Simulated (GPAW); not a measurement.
Set up this calculation in GPAW 26.7.0, as an ASE script.

- Task: single point
- Functional: r2SCAN
- Potentials or basis: GPAW PAW data sets (gpaw-data 1.2.1)
- Cutoff: 600 eV
- Basis: pw
- k mesh: 6 × 6 × 4
- Occupations: gaussian, width 0.05 eV
- Spin: collinear spin, zero start
- Starting moments: [0.0, 0.0, 0.0] μB
- Maxiter: 150

The structure of PdS2 lies in PdS2.xyz:

```xyz
3
Lattice="3.5140515097 0.0000000000 0.0000000000 -1.7570257548 3.0432578776 0.0000000000 0.0000000000 0.0000000000 5.6688944100" Properties=species:S:1:pos:R:3 pbc="T T T"
Pd     0.0000000000      0.0000000000      0.0000000000
S     -0.0000000001      2.0288385852      1.4285613913
S      1.7570257550      1.0144192924      4.2403330187
```

The cell comes from a database or a generator and needn't be the stable form of this composition.

The input as run:

run.py

```python
from ase.dft.bandgap import bandgap
from ase.io import read, write
from ase.units import GPa
from gpaw import GPAW, PW

atoms = read('PdS2.xyz')
atoms.set_initial_magnetic_moments([0.0, 0.0, 0.0])

calc = GPAW(mode=PW(600),
            xc='MGGA_X_R2SCAN+MGGA_C_R2SCAN',
            kpts={'size': (6, 6, 4), 'gamma': True},
            occupations={'name': 'methfessel-paxton', 'order': 0, 'width': 0.05},
            spinpol=True,
            nbands=26,
            convergence={'density': 1e-05, 'energy': 1e-05},
            maxiter=150,
            txt='gpaw.txt')
atoms.calc = calc
energy = atoms.get_potential_energy()
forces = atoms.get_forces()
stress = atoms.get_stress()
calc.write('gs.gpw')
write('result.traj', atoms)
print(f'Energy: {energy:.6f} eV')
print('Forces (eV/A):')
print(forces.round(4))
print('Stress (GPa):', (stress / GPa).round(3))
print('Moments:', calc.get_magnetic_moments().round(3))
print('Fermi level:', round(calc.get_fermi_level(), 4), 'eV')
print(f'Gap: {bandgap(calc)[0]:.4f} eV, direct: {bandgap(calc, direct=True)[0]:.4f} eV')
```

Potentials or basis: GPAW PAW data sets (gpaw-data 1.2.1), pw.

Run with:

```bash
$ OMP_NUM_THREADS=1 python run.py
```

Results of the run:

```json
{
 "Pressure": "-8.2 GPa",
 "Largest force": "1.578 eV/Å",
 "Band gap on the k mesh": "0.36 eV, indirect (least direct gap 1.05 eV)",
 "Net moment": "0.00 μB per cell"
}
```

Caveat: the PAW data sets were made with another functional, which shifts forces and pressure a little.

Wall time 2.3 min on 1 thread of Arm Neoverse V1, on a shared host, peak memory 0.31 GiB.
